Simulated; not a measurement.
The elements of this relaxed trial crystal are hidden behind letters.

```
lattice vectors (Å)
   6.0745    0.0000    0.0000
   0.0000    6.0745    0.0000
   0.0000    0.0000    6.0745
fractional positions
X 0.5000 0.5000 0.0000
X 0.5000 0.0000 0.5000
X 0.0000 0.5000 0.5000
Z 0.0000 0.0000 0.5000
Z 0.0000 0.5000 0.0000
Z 0.5000 0.0000 0.0000
```

Level of theory: DFT PBE, scalar-relativistic, plane waves, PAW. Cutoff 420 eV, Γ-centred 6×6×6 mesh (6-atom cell), Gaussian smearing of 0.10 eV, no spin polarisation.

```
Space group                              : Pm-3m (No. 221)
Conventional cell                        : a = 6.074 Å
Volume per atom                          : 37.36 Å³
Density                                  : 5.47 g/cm³
Energy over the elements                 : +0.19 eV/atom
Gap on the 6×6×6 mesh of the 6-atom cell : 0 eV (a metal)
```

Energies are uncorrected and count from the elements' standard states at the same level.

Q: X is a p-block element of period 5 and Z is a p-block element of period 5. Which elements are they?

A: X = Sn, Z = Te, so the formula is SnTe. Density times volume gives a mean mass of 5.47 × 37.36/1.6605 = 123.1 u per atom, and this set has 123.2 u. Sn is surrounded by 4 Te at 3.04 Å; around Te lie 4 Sn at 3.04 Å. Swapping Sn and Te gives the same structure, so either order is right.

Spin–orbit coupling, which can matter for Te, is left out. The cell is a metal run without spin; a magnetic state may lie lower. Symmetry constrained the relaxation, so the result can be a saddle point.

Wall times with 6 atoms in the input, where recorded: PBE single point, 4.2 s; PBE cell relaxation (2 runs), 32 to 45 s each. They ran on one thread of Arm Neoverse V2. Launch command: `dft run input.yaml --threads 1 --pin off --max-ram 2048MiB --backend cpu --events-out ev --progress --plain --runs-dir out`. This isn't a like-for-like benchmark. The hosts were shared with other jobs. The program was a development build.
